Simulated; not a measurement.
An input:

```yaml
crystal:
  lattice:
    - [5.7127544685, 0.0, 0.0]
    - [-2.8563772343, 4.9473904953, 0.0]
    - [0.0, 0.0, 3.3560377616]
  atoms:
    - { symbol: Bi, position: [1.0, 1.0, 0.0] }
    - { symbol: Bi, position: [0.3333333333, 0.6666666667, 0.5] }
    - { symbol: Bi, position: [0.6666666667, 0.3333333333, 0.5] }
hamiltonian:
  xc: rpbe
  pseudopotentials:
    kind: paw
    paw:
      Bi: "pseudopotentials/Bi.paw"
basis:
  ecutwfc: 420
  fft_grid_basis: typed
kpoints:
  mp_grid: { grid: [7, 7, 10], shift: [0, 0, 0] }
magnetization:
  spin_polarized: false
scf:
  occupations: { method: fermi_dirac, width: 0.1 }
  lower_state_search: "off"
output:
  stress: true
```

and its output:

```
Engine: dft, x86_64-unknown-linux-gnu
Pseudopotentials: kind: paw
Pseudopotential: Bi, paw, valence charge 15, recommended cutoff 420 eV (normal) 
Functional definition: RPBE
  parameter kappa = 0.804
  parameter beta = 0.06672455060314922
  exchange = rpbe_x(kappa = kappa, mu = beta*pi^2/3)
  correlation = pbe_c(beta = beta)
Crystal: 3 atoms, lattice volume = 94.852 Å³
Basis set: ecut = 420 eV, 1847 PW (Γ)
Bands: 27, of which v1, the nominal top of the filled ones, is band 23 counted from 1 (22 counted from 0)
Symmetry: 24 space group operations
Space group: P6/mmm (ITA 191), of the structure as read, at distance tolerance 4.6e-5 Å
k-points: 48 of 490
Non-local potential: Bi, projectors of the file, l = 0: 2, l = 1: 2, l = 2: 2, l = 3: 2
PAW form: soft (Blöchl's): semilocal exchange-correlation on the pseudo side does not see the compensation charge
PAW frozen core: Bi, regenerated for the run's functional, and the local potential with it (the file was generated under x = pbe(κ = 0.804, μ = 0.2195149727645171), c = pbe(β = 0.06672455060314922))
PAW one-centre angular grid: Bi, 590 points (default); XC on 64 Gauss nodes
Initial density: superposition of atomic densities (neutral atoms: chi_scale 0, normalization atom), corrected by the library's trained network
Initial wavefunctions: pseudopotential atomic-orbital guess
Functional: x = rpbe, c = pbe(β = 0.06672455060314922)
SCF iter   1: F=—  HF=-37235.878834 eV  |F-HF|=—  |Δ(HF+E_count)|=         —  Δρ=2.19e-3  dr2=4.86e-3  ethr=1.77e-3  ⟨swp⟩=6.0  Hψ=5760  notcnv=0
SCF iter   2: F=—  HF=-37235.877207 eV  |F-HF|=—  |Δ(HF+E_count)|=   1.63e-3  Δρ=9.59e-4  dr2=1.15e-3  ethr=1.08e-5  ⟨swp⟩=2.0  Hψ=2737  notcnv=0
SCF iter   3: F=—  HF=-37235.877262 eV  |F-HF|=—  |Δ(HF+E_count)|=   5.54e-5  Δρ=2.72e-4  dr2=1.04e-4  ethr=2.56e-6  ⟨swp⟩=2.9  Hψ=2393  notcnv=0
SCF iter   4: F=—  HF=-37235.877284 eV  |F-HF|=—  |Δ(HF+E_count)|=   2.20e-5  Δρ=6.35e-5  dr2=2.80e-6  ethr=2.31e-7  ⟨swp⟩=3.0  Hψ=2606  notcnv=0
SCF iter   5: F=—  HF=-37235.877294 eV  |F-HF|=—  |Δ(HF+E_count)|=   9.93e-6  Δρ=1.06e-5  dr2=1.17e-7  ethr=6.22e-9  ⟨swp⟩=2.7  Hψ=2456  notcnv=0
SCF iter   6: F=-37235.877294 eV  HF=-37235.877294 eV  |F-HF|=3.76e-9  |Δ(HF+E_count)|=   6.23e-8  Δρ=3.89e-6  dr2=1.86e-8  ethr=2.22e-10  ⟨swp⟩=4.7  Hψ=4322  notcnv=0
SCF 1 converged in 6 iterations: F = -37235.877294 eV  dr2 = 1.86e-8
SCF converged after 6 iterations
Free energy (F): -37235.877294 eV
Harris-Foulkes:  -37235.877294 eV  (|F-HF|=3.76e-9)
Internal energy: -37235.804644 eV  (E = F + TS)
E sigma→0 (E₀):  -37235.840969 eV
Entropy (-TS):   -0.072650 eV (-24.217 meV/atom)
Fermi energy:    11.585149 eV
--- Per-component energies (eV) ---
  E_band       = -254.248706
  E_kinetic    = 905.217782
  E_local      = -4246.486060  (includes V_loc(G=0)·N_el)
  E_nonlocal   = 1679.491180
  E_hartree    = 1348.262839
  E_xc         = -454.597010
  E_vxc        = -432.376868  (∫ρ·V_xc dr)
  E_paw        = -32035.693674  (= ΣΔE_a)
  E_vpaw       = -856.616112  (= ΣTr[D̂ρ^β])
  E_aug_tail   = -0.001240  (compensation charges beyond the density's cutoff)
  E_ewald      = -4432.172137
  E_core_change = 0.173675  (= ΣΔE_core)
  E_smearing   = -0.072650  (= −TS)
  E_closure    = -0.000000  (closes the sum)
  Σ components = -37235.877294   (vs F -37235.877294, Δ=0.00e0)
--- Stress (GPa, compression-positive) ---
        1.873462      -0.000000      -0.000000
       -0.000000       1.873462      -0.000000
       -0.000000      -0.000000       2.747888
  P = ⅓ Tr σ = 2.1649 GPa (21.649 kbar)
```

Cost: the RPBE equation of state behind this (3 atoms in its input) took 5.4 s on 2 threads of AMD EPYC 7R43 (Zen 3). The host was shared with other jobs. The program was a development build.
